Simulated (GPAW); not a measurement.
# PdS2 (P-3m1) in GPAW: single point with r2SCAN

Aim: the single point of PdS2 with r2SCAN.

Program: GPAW 26.7.0. These are calculated values, not measurements. Logs are shortened: lines on timing, memory, paths and dates and some standing lists are left out, and cuts for length are marked. The log counts tension as positive stress, the text compression.

### 1 The structure

Symmetry: P-3m1, No. 164, trigonal system. The conventional cell has a = 3.514 Å, b = 3.514 Å, c = 5.669 Å, α = 90.00°, β = 90.00°, γ = 120.00°. Pd (site symmetry -3m) has 6 S at 2.48 Å as nearest neighbours. S (site symmetry 3m) has 3 Pd at 2.48 Å as nearest neighbours.

The cell comes from a database or a generator and needn't be the stable form of this composition.

### 2 Single point, r2SCAN, collinear spin, ferromagnetic start

The input, run.py:

```python
from ase import Atoms
from ase.dft.bandgap import bandgap
from ase.io import write
from ase.units import GPa
from gpaw import GPAW, PW

atoms = Atoms(['Pd', 'S', 'S'],
              cell=[[3.5140515097, 0.0, 0.0],
                    [-1.7570257548, 3.0432578776, 0.0],
                    [0.0, 0.0, 5.66889441]],
              scaled_positions=[[0.0, 0.0, 0.0],
                                [0.3333333333, 0.6666666667, 0.252],
                                [0.6666666667, 0.3333333333, 0.748]],
              pbc=True)
atoms.set_initial_magnetic_moments([0.5, 0.0, 0.0])

calc = GPAW(mode=PW(600),
            xc='MGGA_X_R2SCAN+MGGA_C_R2SCAN',
            kpts={'size': (6, 6, 4), 'gamma': True},
            occupations={'name': 'methfessel-paxton', 'order': 0, 'width': 0.05},
            nbands=26,
            convergence={'density': 1e-05, 'energy': 1e-05},
            maxiter=150,
            txt='gpaw.txt')
atoms.calc = calc
energy = atoms.get_potential_energy()
forces = atoms.get_forces()
stress = atoms.get_stress()
calc.write('gs.gpw')
write('result.traj', atoms)
print(f'Energy: {energy:.6f} eV')
print('Forces (eV/A):')
print(forces.round(4))
print('Stress (GPa):', (stress / GPa).round(3))
print('Moments:', calc.get_magnetic_moments().round(3))
print('Fermi level:', round(calc.get_fermi_level(), 4), 'eV')
print(f'Gap: {bandgap(calc)[0]:.4f} eV, direct: {bandgap(calc, direct=True)[0]:.4f} eV')
```

Potentials or basis: GPAW PAW data sets (gpaw-data 1.2.1), pw.

On the command line:

```
$ OMP_NUM_THREADS=1 python run.py
```

gpaw.txt:

```text
__  _  _
 | _ |_)|_||  |
 |__||  | ||/\| - 26.7.0

Input parameters:
  mode=PW(ecut=600.0),
  convergence={'density': 1e-05, 'energy': 1e-05},
  kpts=MonkhorstPack(size=(6, 6, 4), gamma=True),
  maxiter=150,
  nbands=26,
  occupations=Occupations(name='methfessel-paxton', order=0, width=0.05),
  xc=XC(name='MGGA_X_R2SCAN+MGGA_C_R2SCAN')

Diagonalizing LCAO Hamiltonian
Converting LCAO to pw mode

            S

         S

       Pd

Atoms  # Å, Bohr magnetons
|   | symbol |         x |        y |        z |    initial magnetic moments |
|---|--------|-----------|----------|----------|-----------------------------|
| 0 |     Pd |  0.000000 | 0.000000 | 0.000000 | ( 0.0000,  0.0000,  0.5000) |
| 1 |      S | -0.000000 | 2.028839 | 1.428561 | ( 0.0000,  0.0000,  0.0000) |
| 2 |      S |  1.757026 | 1.014419 | 4.240333 | ( 0.0000,  0.0000,  0.0000) |

Unit cell  # Å
| periodic |         x |        y |        z |  lengths |     angles |
|----------|-----------|----------|----------|----------|------------|
|      yes |  3.514052 | 0.000000 | 0.000000 | 3.514052 |  90.000000 |
|      yes | -1.757026 | 3.043258 | 0.000000 | 3.514052 |  90.000000 |
|      yes |  0.000000 | 0.000000 | 5.668894 | 5.668894 | 120.000000 |

Number of symmetries: 12
Symmetry operations  # r_c * U_cc + t_c -> r_c
|    | kind |            matrix            |
|----|------|------------------------------|
|  0 |  σ   |  1, 1, 0,  0,-1, 0,  0, 0, 1 |
|  1 |  S6  |  1, 1, 0, -1, 0, 0,  0, 0,-1 |
|  2 |  E   |  1, 0, 0,  0, 1, 0,  0, 0, 1 |
|  3 |  C2  |  1, 0, 0, -1,-1, 0,  0, 0,-1 |
|  4 |  C2  |  0, 1, 0,  1, 0, 0,  0, 0,-1 |
|  5 |  C3  |  0, 1, 0, -1,-1, 0,  0, 0, 1 |
|  6 |  S6  |  0,-1, 0,  1, 1, 0,  0, 0,-1 |
|  7 |  σ   |  0,-1, 0, -1, 0, 0,  0, 0, 1 |
|  8 |  σ   | -1, 0, 0,  1, 1, 0,  0, 0, 1 |
|  9 |  i   | -1, 0, 0,  0,-1, 0,  0, 0,-1 |
| 10 |  C3  | -1,-1, 0,  1, 0, 0,  0, 0, 1 |
| 11 |  C2  | -1,-1, 0,  0, 1, 0,  0, 0,-1 |

BZ-sampling:
  Number of BZ points: 144
  Number of IBZ points: 24

  Monkhorst-Pack size: [6, 6, 4]
  Monkhorst-Pack shift: [0.08333333333333333, 0.08333333333333333, 0.125]

K-points  # in reciprocal-cell coordinates
|     |                                coordinates |     weight |
|-----|--------------------------------------------|------------|
|   0 | (  0.00000000,   0.00000000,   0.00000000) | 0.00694444 |
|   1 | (  0.00000000,   0.00000000,   0.25000000) | 0.01388889 |
|   2 | (  0.00000000,   0.00000000,   0.50000000) | 0.00694444 |
|   3 | (  0.16666667,   0.00000000,  -0.25000000) | 0.04166667 |
|   4 | (  0.16666667,   0.00000000,   0.00000000) | 0.04166667 |
|   5 | (  0.16666667,   0.00000000,   0.25000000) | 0.04166667 |
|   6 | (  0.16666667,   0.00000000,   0.50000000) | 0.04166667 |
|   7 | (  0.33333333,  -0.16666667,   0.00000000) | 0.04166667 |
|   8 | (  0.33333333,  -0.16666667,   0.25000000) | 0.08333333 |
|   9 | (  0.33333333,  -0.16666667,   0.50000000) | 0.04166667 |
| ... |                                            |            |
|  23 | (  0.50000000,   0.50000000,   0.50000000) | 0.02083333 |

Plane wave coefficients: 2048
Cutoff: 600.0 eV

Spin-components: 2 (collinear spins)
Bands:           26
Projectors:      16
Spin-degeneracy: 1
Datatype:        complex128

Parallelization:
  kpt:    1
  domain: 1
  band:   1

Density:
  Valence electrons: 28.0
  Components: 2
  Grid points: [20 20 35]
  Charge: 0.0  # |e|

Potential:
  Grid points: [20 20 35]

species:
  Pd:
    name:    Palladium
    Z:       46.0
    valence: 16
    core:    30
    charge:  0.0  # [|e|]
    compensation charges:
      type: gauss
      rc: 0.38  # [Å]
      lmax: 2
    cutoffs:
      filter: 2.38  # [Å]
      core: 2.28  # [Å]
    projectors
    | kind |    occ | energy [eV] | rcut [Å] |
    |------|--------|-------------|----------|
    |   5s |  0.000 |      -3.315 |    1.228 |
    |   4p |  6.000 |     -51.209 |    1.360 |
    |   5p |  0.000 |      -0.314 |    1.360 |
    |   4d | 10.000 |      -4.047 |    1.228 |
    |    s |        |      23.896 |    1.228 |
    |    d |        |      23.165 |    1.228 |

    Using partial waves for Pd as LCAO basis

  S:
    name:    Sulfur
    Z:       16.0
    valence: 6
    core:    10
    charge:  0.0  # [|e|]
    compensation charges:
      type: gauss
      rc: 0.24  # [Å]
      lmax: 2
    cutoffs:
      filter: 1.77  # [Å]
      core: 1.66  # [Å]
    projectors
    | kind |    occ | energy [eV] | rcut [Å] |
    |------|--------|-------------|----------|
    |   3s |  2.000 |     -17.254 |    0.974 |
    |   3p |  4.000 |      -7.008 |    0.979 |
    |    s |        |       9.957 |    0.974 |
    |    p |        |      20.203 |    0.979 |
    |    d |        |       0.000 |    0.900 |

    Using partial waves for S as LCAO basis

Reference energy: -158942.730513  # eV

eigensolver:
  PPCG
  Converge bands: occupied
  niter=2

density mixing:
  MSR1-Mixer
  Pratt-step length: 0.05
  Maximum mixing coefficient: 0.75
  Old densities: 10
  SVD Regularization: 0.005
  Good broyden scale: 1.0
  Trust region scale: 1.0
  Backstep threshold: 4.0
  History deletion threshold: 6.0
  Fourier metric: weight=20.0, sigma=0.015

occupation numbers:
  Methfessel-Paxton:
    width: 0.0500  # eV
    order: 0

poisson solver:
  ecut: 4800.0  # eV

xc functional:
  name: MGGA_X_R2SCAN+MGGA_C_R2SCAN with 2 nearest neighbor stencil

convergence criteria:
- Maximum integral of absolute [dens]ity change: 1e-05 electrons / valence electron
- Maximum [total energy] change in last 3 cyles: 1e-05 eV / valence electron
- Maximum integral of absolute [eigenst]ate change: 4e-08 eV^2 / valence electron
maximum number of iterations: 150

SCF iterations
|iter     | |      energy | eigst |  dens |  magmom |
|---------|-|-------------|-------|-------|---------|
|iter:   1| |  -41.942272 | -0.09 |       |  +0.4927|
|iter:   2| |  -33.719859 | -1.06 | -0.91 |  +0.4681|
|iter:   3| |  -32.973415 | -1.39 | -1.03 |  +0.3557|
|iter:   4| |  -33.011054 | -2.40 | -1.36 |  +0.2608|
|iter:   5| |  -33.036361 | -2.46 | -1.51 |  +0.0744|
|iter:   6| |  -33.041670 | -3.21 | -2.02 |  +0.0007|
|iter:   7| |  -33.042016 | -4.46 | -2.67 |  -0.0037|
|iter:   8| |  -33.042099 | -4.95 | -2.96 |  +0.0008|
|iter:   9| |  -33.042106c| -6.01 | -3.56 |  +0.0001|
|iter:  10| |  -33.042108c| -6.43 | -3.90 |  -0.0000|
|iter:  11| |  -33.042108c| -7.20 | -4.56 |  +0.0000|
|iter:  12| |  -33.042109c| -7.73c| -4.90 |  -0.0000|
|iter:  13| |  -33.042109c| -7.63c| -5.17c|  +0.0000|

Converged in 13 steps
Energy contributions relative to reference atoms: (reference = -158942.730513)

Energy contributions:
  Kinetic:         -13.816959
  Coulomb:           5.871585
  Zero:             -0.137783
  External:          0.000000
  Xc:              -24.958952
  Entropy:          -0.000000
  Spinorbit:         0.000000
  ----------------------------
  Free energy:     -33.042109
  Extrapolated:    -33.042109

dipole moment: (-5.253933, -9.100080, -16.951370)  # |e|*Ang

Total magnetic moment: (0.000000, 0.000000, 0.000005)

Local magnetic moments
|        x |        y |         z |
|----------|----------|-----------|
| 0.000000 | 0.000000 | -0.000014 |  # Pd   0
| 0.000000 | 0.000000 |  0.000009 |  # S    1
| 0.000000 | 0.000000 |  0.000009 |  # S    2

Fermi level: 5.056
Eigenvalues  # (at kpt = [0.000, 0.000, 0.000])
| band index |      eig [eV] | occ [0-1] |      eig [eV] | occ [0-1] |
|------------|---------------|-----------|---------------|-----------|
|          0 |       -47.688 |     1.000 |       -47.688 |     1.000 |
|        ... |               |           |               |           |
|          6 |         0.007 |     1.000 |         0.007 |     1.000 |
|          7 |         0.007 |     1.000 |         0.007 |     1.000 |
|          8 |         1.666 |     1.000 |         1.666 |     1.000 |
|          9 |         1.672 |     1.000 |         1.672 |     1.000 |
|         10 |         2.631 |     1.000 |         2.631 |     1.000 |
|         11 |         4.678 |     1.000 |         4.678 |     1.000 |
[... 8 lines left out ...]
|         20 |        16.859 |     0.000 |        16.859 |     0.000 |
|         21 |        17.683 |     0.000 |        17.683 |     0.000 |
|        ... |               |           |               |           |
|         25 |        18.845 |     0.000 |        18.845 |     0.000 |

Gap: 0.359 eV
Transition (v -> c):
  (s=1, k=0, n=13, [0.00, 0.00, 0.00]) -> (s=0, k=14, n=14, [0.33, 0.33, 0.00])
Direct/indirect transitions are different
Direct gap: 1.054 eV
Transition at: (s=1->0, k=7, n=13, [0.33, -0.17, 0.00])

Forces  # eV/Ang
|        x |        y |        z |
|----------|----------|----------|
|  0.00000 |  0.00000 |  0.00000 |  # Pd   0
|  0.00000 | -0.00000 | -1.57778 |  # S    1
| -0.00000 |  0.00000 |  1.57778 |  # S    2

Stress tensor  # eV/Ang^3
|         x |         y |         z |
|-----------|-----------|-----------|
|  0.039560 | -0.000000 |  0.000000 |
| -0.000000 |  0.039560 | -0.000000 |
|  0.000000 | -0.000000 |  0.074742 |

# Writing to gs.gpw (mode='')
```

stdout:

```text
Energy: -33.042109 eV
Forces (eV/A):
[[ 0.      0.      0.    ]
 [ 0.     -0.     -1.5778]
 [-0.      0.      1.5778]]
Stress (GPa): [ 6.338  6.338 11.975 -0.     0.    -0.   ]
Moments: [-0.  0.  0.]
Fermi level: 5.056 eV
Gap: 0.3595 eV, direct: 1.0538 eV
```

Run time: 2.6 min. Hardware: 1 thread of Arm Neoverse V1, shared host; peak memory 0.31 GiB.

What came out:

```yaml
Free_energy: -33.0421 eV
Pressure: -8.2 GPa
Largest_force: 1.578 eV/Å
Band_gap_on_the_k_mesh: 0.36 eV, indirect (least direct gap 1.05 eV)
Net_moment: 0.00 μB per cell
```

Forces in eV/Å, atoms in the order of the input:
```
Pd   0.000  0.000  0.000
S    0.000  0.000 -1.578
S    0.000  0.000  1.578
```

Caveat: the PAW data sets were made with another functional, which shifts forces and pressure a little. r2SCAN opens gaps a little over a GGA but as a rule still falls short of measured ones.
